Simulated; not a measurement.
Zn₃CdSe₄ in the borrowed Al3GaN4 type (No. 6) was put through the program (plane waves). The start is a rough guess from atomic radii.

Structure:
```cif
data_structure
_symmetry_space_group_name_H-M 'P 1'
_symmetry_Int_Tables_number 1
_cell_length_a 6.6186
_cell_length_b 4.1062
_cell_length_c 7.1093
_cell_angle_alpha 90.000
_cell_angle_beta 90.036
_cell_angle_gamma 90.000
_cell_volume 193.21
loop_
_atom_site_label
_atom_site_type_symbol
_atom_site_fract_x
_atom_site_fract_y
_atom_site_fract_z
_atom_site_occupancy
Zn1 Zn 0.50010 0.50000 0.16728 1
Zn2 Zn 0.00076 0.50000 0.83496 1
Zn3 Zn 0.00089 0.00000 0.33158 1
Cd1 Cd 0.49971 0.00000 0.66616 1
Se1 Se 0.11014 0.00000 0.66630 1
Se2 Se 0.12259 0.50000 0.16717 1
Se3 Se 0.62590 0.50000 0.84128 1
Se4 Se 0.62351 0.00000 0.32526 1
```

Output, abridged:
```
Pseudopotential: Zn, paw, valence charge 12, recommended cutoff 420 eV (normal)
Pseudopotential: Cd, paw, valence charge 20, recommended cutoff 420 eV (normal)
Pseudopotential: Se, paw, valence charge 16, recommended cutoff 420 eV (normal)
Functional definition: PBEsol
Crystal: 8 atoms, lattice volume = 193.213 Å³
Basis set: ecut = 420 eV, 3765 PW (Γ)
Bands: 72, of which v1, the nominal top of the filled ones, is band 60 counted from 1 (59 counted from 0)
Symmetry: 2 space group operations
Space group: Pm (ITA 6)
k-points: 40 of 96 (time reversal used)
preconditioner: auto → Resta (q_TF=auto, 2.520 Å⁻¹)  ε∞=5.2  [insulator: Δε(μ)=0.929 eV  σ=0.030 eV  ℏωp=22.7 eV]
relax step 1: F+E_penalty+E_count = -39728.54555781 eV  max|allowed force component| = 6.696e-1 eV/Å  Δτ_max = 0.0000 Å  P = -0.774 GPa  Ω = 193.213 Å³
relax step 2: F+E_penalty+E_count = -39728.63407170 eV  max|allowed force component| = 1.651e-1 eV/Å  Δτ_max = 0.0961 Å  P = -0.623 GPa  Ω = 191.633 Å³
relax step 3: F+E_penalty+E_count = -39728.64152501 eV  max|allowed force component| = 3.437e-2 eV/Å  Δτ_max = 0.0137 Å  P = -0.057 GPa  Ω = 189.849 Å³
relax step 4: F+E_penalty+E_count = -39728.64187174 eV  max|allowed force component| = 1.309e-2 eV/Å  Δτ_max = 0.0070 Å  P = -0.001 GPa  Ω = 189.687 Å³
relax step 5: F+E_penalty+E_count = -39728.64190897 eV  max|allowed force component| = 1.059e-3 eV/Å  Δτ_max = 0.0016 Å  P = +0.001 GPa  Ω = 189.674 Å³
relax step 6: F+E_penalty+E_count = -39728.64096459 eV  max|allowed force component| = 1.069e-3 eV/Å  Δτ_max = 0.0000 Å  P = +0.001 GPa  Ω = 189.674 Å³  (SCF on a basis re-selected at this cell)
SCF converged after 7 iterations
Free energy (F): -39728.640965 eV
Fermi energy:    7.639367 eV
--- Forces (eV/Å), atoms counted from 1 ---
  atom   1  Zn      0.00055      0.00000    -0.00107
  atom   2  Zn      0.00024      0.00000    -0.00013
  atom   3  Zn    -0.00060      0.00000    -0.00005
  atom   4  Cd      0.00005      0.00000      0.00061
  atom   5  Se    -0.00079      0.00000    -0.00028
  atom   6  Se      0.00028      0.00000    -0.00026
  atom   7  Se      0.00007      0.00000      0.00013
  atom   8  Se      0.00020      0.00000      0.00105
--- Stress (GPa, compression-positive) ---
        0.003213       0.000000       0.001194
        0.000000       0.003233       0.000000
        0.001194       0.000000      -0.002470
  P = ⅓ Tr σ = 0.0013 GPa (0.013 kbar)
--- Relaxed structure (5 steps of the walk, 5 accepted, 1 SCFs on fresh bases) ---
  F+E_penalty+E_count = -39728.64096459 eV   max|allowed force component| = 1.069e-3 eV/Å
  cell:  # Å, volume = 189.6743 Å³
    - [6.659855, 0.000000, -0.001902]
    - [0.000000, 4.043663, 0.000000]
    - [-0.006480, 0.000000, 7.043181]
  atoms:
    - { symbol: Zn, position: [0.497010, 0.500000, 0.168262] }
    - { symbol: Zn, position: [-0.000126, 0.500000, 0.838929] }
    - { symbol: Zn, position: [-0.001690, 0.000000, 0.328001] }
    - { symbol: Cd, position: [0.494022, 0.000000, 0.663580] }
    - { symbol: Se, position: [0.101585, 0.000000, 0.664628] }
    - { symbol: Se, position: [0.128162, 0.500000, 0.167984] }
    - { symbol: Se, position: [0.634757, 0.500000, 0.851314] }
    - { symbol: Se, position: [0.629878, 0.000000, 0.317302] }
```

Question: Which of these blocks stood in the input: relax, gw, phonons, dielectric, magnetization (spin_orbit)?

Answer: relax. The relax steps with a changing cell volume need the relax block with cell.

Question: Which k mesh was typed?

Answer: 4×6×4, Γ-centred. The answer isn't unique; the calculation gave this one.

Question: How were the bands filled?

Answer: With smearing of width σ = 0.03 eV (Fermi-Dirac in this run).

Command: `dft run input.yaml --threads 4 --pin off --max-ram 4608MiB --backend cpu --events-out ev --progress --plain --runs-dir out`. It took 24 s on 4 threads of AMD EPYC 9R45 96-Core Processor (Zen 5) (shared host), load about 0.4 per core; peak host memory 0.89 GiB.

The structure was generated, not taken from experiment, and needn't be the ground state; spin polarisation is off.
